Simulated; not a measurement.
## Relaxing iridium (beta-Sn type)

The calculation used an electronic-structure code, DFT, PBE, plane waves (420 eV) with PAW, scalar-relativistic.

k-point mesh 14×14×9, Fermi-Dirac smearing 0.05 eV, starting moments 1.00 ×2 μB. Cell and atoms relax.

Starting structure:

```yaml
crystal:
  lattice:
    - [-2.38726, 2.38726, 1.30344]
    - [2.38726, -2.38726, 1.30344]
    - [2.38726, 2.38726, -1.30344]
  atoms:
    - { symbol: Ir, position: [0.00000, 0.00000, 0.00000] }
    - { symbol: Ir, position: [0.75000, 0.25000, 0.50000] }
```

Question: What cell does the relaxation end in?

Answer: Cmcm with a = 2.678 Å, b = 6.543 Å, c = 3.605 Å; 15.79 Å³ per atom against 14.86 at the start (6.3 %).

The cell has left the beta-Sn structure type; it ends in Cmcm.

Question: How much energy does the relaxation gain?

Answer: 363.5 meV per atom.

Path of the relaxation (the plane waves are chosen anew near the end, which can shift the energy a little):

| step | E − E(final) (meV/atom) | V (Å³/atom) | P (GPa) | max force (eV/Å) |
| --- | --- | --- | --- | --- |
| 0 | 363.47 | 14.857 | 29.06 | 0.005 |
| 1 | 244.41 | 16.440 | -4.03 | 0.001 |
| 2 | 238.87 | 16.252 | -0.84 | 0.001 |
| 3 | 237.59 | 16.217 | 0.06 | 0.062 |
| 4 | 237.26 | 16.216 | 0.06 | 0.034 |
| 5 | 236.18 | 16.220 | -0.07 | 0.047 |
| 6 | 231.61 | 16.196 | 0.22 | 0.063 |
| 7 | 193.54 | 16.088 | 0.28 | 0.219 |
| 8 | 124.63 | 15.918 | 0.11 | 0.240 |
| 9 | 59.75 | 15.682 | 2.11 | 0.041 |
| 10 | 48.63 | 15.730 | -1.73 | 0.005 |
| 11 | 46.96 | 15.680 | 0.05 | 0.004 |
| 12 | 46.95 | 15.681 | -0.02 | 0.003 |
| 13 | 16.07 | 15.681 | 3.15 | 0.000 |
| 14 | 0.38 | 15.748 | 0.75 | 0.000 |
| 15 | 0.03 | 15.791 | 0.01 | 0.003 |
| 16 | 0.02 | 15.788 | 0.03 | 0.002 |
| 17 | 0.02 | 15.790 | 0.00 | 0.001 |
| 18 | 0.00 | 15.790 | 0.00 | 0.001 |

The k-point mesh keeps fewer symmetry operations than the starting structure has, so the cell can leave it.

Question: Which magnetic state does it end in?

Answer: non-magnetic.

Time and hardware: a run of the PBE relaxation behind this (2 atoms in its input) needed 6.2 min on 2 threads of Arm Neoverse V1, with a peak memory of 0.7 GiB. The command was `dft run input.yaml --threads 2 --pin off --max-ram 6144MiB --backend cpu --events-out ev --progress --plain --runs-dir out`. The host was shared with other jobs. The program was a development build.
